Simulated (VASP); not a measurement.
# HfO₂, change of the density on joining parts: which settings are enough?

HfO₂, Fm-3m (no. 225), 3 atoms in the cell. LDA, change of the density when parts are joined; PAW potentials Hf_pv, O (LDA set). VASP 6.6.1.

Wanted: electrons moved within 0.01 per cell; change half way within 0.002 e/Å³.

Parts: the Hf atoms and the rest.

The series start from Cutoff ENCUT (eV): 500; k mesh: 7 × 7 × 7; PREC: Accurate. Each series keeps the choices made before it, and each single choice may use up half of a tolerance. Times cover all steps of a run.

## Cutoff ENCUT (eV)

| Cutoff ENCUT (eV) | Electrons moved (per cell) | Change half way, largest deviation (e/Å³) | Time (s) |
|---|---|---|---|
| 250 | 0.877 | 0.0133 | 5.9 |
| 300 | 0.866 | 0.0011 | 5.7 |
| 350 | 0.864 | 0.0019 | 6.6 |
| 400 | 0.862 | 0.0004 | 6.9 |
| 500 | 0.861 | 0.0006 | 11 |
| 600 | 0.861 | 0.0001 | 13 |
| 750 (reference) | 0.862 | 0.0000 | 13 |

Chosen: 400, the loosest value from which every tighter one stays within half of the tolerance.

## k mesh

| k mesh | Electrons moved (per cell) | Change half way, largest deviation (e/Å³) | Time (s) |
|---|---|---|---|
| 3 × 3 × 3 | 0.907 | 0.0038 | 4.8 |
| 4 × 4 × 4 | 0.838 | 0.0057 | 5.2 |
| 5 × 5 × 5 | 0.875 | 0.0028 | 5.6 |
| 7 × 7 × 7 | 0.862 | 0.0011 | 6.9 |
| 8 × 8 × 8 | 0.859 | 0.0014 | 7.8 |
| 10 × 10 × 10 | 0.863 | 0.0010 | 9.4 |
| 13 × 13 × 13 (reference) | 0.867 | 0.0000 | 12 |

Chosen: 10 × 10 × 10.

## PREC

| PREC | Electrons moved (per cell) | Change half way, largest deviation (e/Å³) | Time (s) |
|---|---|---|---|
| Accurate | 0.863 | 0.0000 | 9.4 |
| Normal | 0.863 | 0.0000 | 7.2 |
| Single | 0.863 | 0.0000 | 7.7 |

Chosen: Accurate; no other choice that stays within half of the tolerance saves 30 % of the time.

## All choices together

| Input | Electrons moved (per cell) | Change half way, largest deviation (e/Å³) | Time (s) |
|---|---|---|---|
| program defaults but ENCUT = 400, k points 0.5 per Å apart (naive) | 0.876 | 0.0035 | 3.8 |
| chosen settings | 0.863 | 0.0006 | 9.4 |
| reference settings throughout | 0.867 | 0.0000 | 26 |

The tolerance is met.

Values of the reference run: Change half way: 0.05099, -0.04061, -0.04061 e/Å³.

## The input

INCAR.step1:
```
PREC = Accurate
ENCUT = 400
EDIFF = 1E-6
ISMEAR = 0
SIGMA = 0.02
LASPH = T
LREAL = F
ALGO = Normal
NELM = 120
LWAVE = F
LCHARG = T
NBANDS = 18
KPAR = 4
GGA = CA
LMAXMIX = 4
```

INCAR.step2, as INCAR.step1 but for:
```
- SIGMA = 0.02
- NBANDS = 18
+ SIGMA = 0.05
```

KPOINTS:
```
Automatic mesh
0
Gamma
  10 10 10
  0 0 0
```

POSCAR.step1:
```
HfO2
1.0
    0.0000000000      2.5575000000      2.5575000000
    2.5575000000      0.0000000000      2.5575000000
    2.5575000000      2.5575000000      0.0000000000
Hf O
1 2
Direct
    0.0000000000      0.0000000000      0.0000000000
    0.7500000000      0.7500000000      0.7500000000
    0.2500000000      0.2500000000      0.2500000000
```

POSCAR.step2:
```
Hf
1.0
    0.0000000000      2.5575000000      2.5575000000
    2.5575000000      0.0000000000      2.5575000000
    2.5575000000      2.5575000000      0.0000000000
Hf
1
Direct
    0.0000000000      0.0000000000      0.0000000000
```

POSCAR.step3:
```
O
1.0
    0.0000000000      2.5575000000      2.5575000000
    2.5575000000      0.0000000000      2.5575000000
    2.5575000000      2.5575000000      0.0000000000
O
2
Direct
    0.7500000000      0.7500000000      0.7500000000
    0.2500000000      0.2500000000      0.2500000000
```

Commands (each step's output is kept before the next begins):
```
cat potpaw_LDA.64/Hf_pv/POTCAR potpaw_LDA.64/O/POTCAR > POTCAR
cp INCAR.step1 INCAR
cp POSCAR.step1 POSCAR
mpirun -np 4 vasp_std > vasp.out
cat potpaw_LDA.64/Hf_pv/POTCAR > POTCAR
rm WAVECAR CHGCAR CHG
cp INCAR.step2 INCAR
cp POSCAR.step2 POSCAR
mpirun -np 4 vasp_std > vasp.out
cat potpaw_LDA.64/O/POTCAR > POTCAR
rm WAVECAR CHGCAR CHG
cp POSCAR.step3 POSCAR
mpirun -np 4 vasp_std > vasp.out
```

Limits: the parts are computed at the places that they have in the crystal, without relaxing.

The chosen input took VASP 6.6.1 9.4 s on 4 cores (Intel Xeon Platinum 8259CL @ 2.50GHz (Skylake/Cascade Lake)), a shared host.

## An input that fails: ENCUT = 300 for the parts alone (steps 2 and 3), whose density grids then differ from the whole's

It ends without the result that was asked for.

Changes against the starting input:
```
(steps 2 and 3)
- ENCUT = 500
+ ENCUT = 300
```
